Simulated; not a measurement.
All numbers below come from an electronic-structure code, DFT PBE, scalar-relativistic, plane waves, PAW. All cells share a 420 eV cutoff and Γ-centred k meshes spaced at most about 0.3 Å⁻¹ (about 0.25 or finer for metals, 2π included). No spin polarisation.

All energies are static (0 K, no zero-point motion).

Task: Order these relaxed structures of Lu3Hf2F by energy, lowest first, with the energy over the lowest of them.
1.

Space group R-3m:H (No. 166). a = 6.601 Å, b = 6.601 Å, c = 11.113 Å, α = 90.00°, β = 90.00°, γ = 120.00°
```json
{"atom": "Lu", "site": "9d", "symmetry": ".2/m", "x": "0.8333", "y": "0.1667", "z": "0.1667"}
{"atom": "Hf", "site": "6c", "symmetry": "3m", "x": "0.3333", "y": "0.6667", "z": "0.2831"}
{"atom": "F", "site": "3a", "symmetry": "-3m", "x": "0.0000", "y": "0.0000", "z": "0.0000"}
```

2.

Space group P4/mmm (No. 123). a = 3.237 Å, b = 3.237 Å, c = 13.143 Å, α = 90.00°, β = 90.00°, γ = 90.00°
```json
{"atom": "Lu", "site": "2g", "symmetry": "4mm", "x": "0.0000", "y": "0.0000", "z": "0.7055"}
{"atom": "Lu", "site": "1d", "symmetry": "4/mmm", "x": "0.5000", "y": "0.5000", "z": "0.5000"}
{"atom": "Hf", "site": "2h", "symmetry": "4mm", "x": "0.5000", "y": "0.5000", "z": "0.8742"}
{"atom": "F", "site": "1a", "symmetry": "4/mmm", "x": "0.0000", "y": "0.0000", "z": "0.0000"}
```

Result: 1 (0 meV/atom), 2 (59 meV/atom). Counting Hf or Lu atoms around F (for each partner element, those within 1.25 times its shortest distance or 1.15 times the sum of covalent radii, where it is the nearest in units of that sum or under 1.3; the shortest distance is added where it exceeds 1.18 times the sum of covalent radii): cell 1 has F 6; cell 2 has F 8 from 2.8 Å. Both come from invented guesses.

These runs have no spin–orbit coupling, which can matter for Hf. Cells relaxed within their symmetry can be saddle points. Some types were kept out of the candidates beforehand, so the set may lack a known form.
